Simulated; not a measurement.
**Y3ScO6 (R3m)**

The calculation used DFT PBE, scalar-relativistic, plane waves, PAW.

Plane waves to 420 eV, a k mesh through Γ of 6×6×6 on the computed 10-atom cell and Gaussian smearing (0.02 eV); no spin polarisation.

The structure is relaxed at this level of theory with its symmetry kept, and needn't be the ground state of this composition.

Space group R3m (No. 160), trigonal, a = 3.634 Å, c = 36.328 Å. Around Y on its first site lie 3 O at 2.22 Å, 4 O at 2.49–2.59 Å, 1 O at 3.49 Å and 3 Sc at 3.57 Å; Y on its second site is surrounded by 3 O at 2.23 Å, 4 O at 2.45–2.50 Å, 9 Y at 3.63–3.67 Å and 3 Sc at 3.85 Å; around Y on its third site lie 4 O at 2.16–2.27 Å and 3 O at 2.66 Å; around Sc lie 1 O at 1.96 Å, 4 O at 2.12–2.16 Å, 3 Y at 3.57 Å, 6 Sc at 3.63 Å and 3 Y at 3.85 Å; O on its first site is surrounded by 3 Sc at 2.12 Å and 1 Y at 2.59 Å; O on its second site has 3 Y at 2.16 Å, 1 Y at 2.50 Å, 3 O at 2.74 Å and 3 O at 3.00 Å; 4 more sites not described.

| Property | Result |
| --- | --- |
| Volume per atom | 13.85 Å³ |
| Formation energy from the elements' standard states (uncorrected) | -3.488 eV/atom |
| Kohn–Sham band gap | 2.98 eV, indirect from Γ to (0.000, 0.333, -0.333) (the valley at H2 lies within 0.03 eV, so the order isn't resolved) |
| Orbital (Löwdin) character of the top 1 eV of the valence band | O 2p 91 % |
| Orbital (Löwdin) character of the lowest 1 eV of the conduction band | Sc 3d 71 %, O 2p 9 %, unprojected 5 % |
| Electron masses at the edge by direction of the standard setting (m_e; one valley, along these axes only; no spin-orbit coupling) | x: 0.68; y: 0.68; z: over 30 |
| Hole masses at the edge by direction of the standard setting (m_e; one valley, along these axes only; no spin-orbit coupling) | x: 2.3; y: 2.3; z: 0.59 |
| Bader charge by site (e) | Y (1 in the cell) 2.14, Y (1 in the cell) 2.18, Y (1 in the cell) 2.11, Sc (1 in the cell) 1.99, O (1 in the cell) -1.37, O (1 in the cell) -1.39, O (1 in the cell) -1.41, O (1 in the cell) -1.39 |

The cell was found from a structure generator's guess, not taken from experiment. Kohn–Sham gaps at this level usually fall short of measured ones. Löwdin shares on free-atom orbitals overweight diffuse shells in the empty bands.

Wall times with 10 atoms in the input, where recorded: PBE cell relaxation, 32 s; PBE single point, 72 s. They ran on 4 threads of Intel Xeon at 2.7 GHz. Launch command: `dft run input.yaml --threads 4 --pin off --max-ram 8192MiB --backend cpu --events-out ev --progress --plain --runs-dir out`. Each time covers all that its run computed. The hosts were shared with other jobs. The program was a development build.
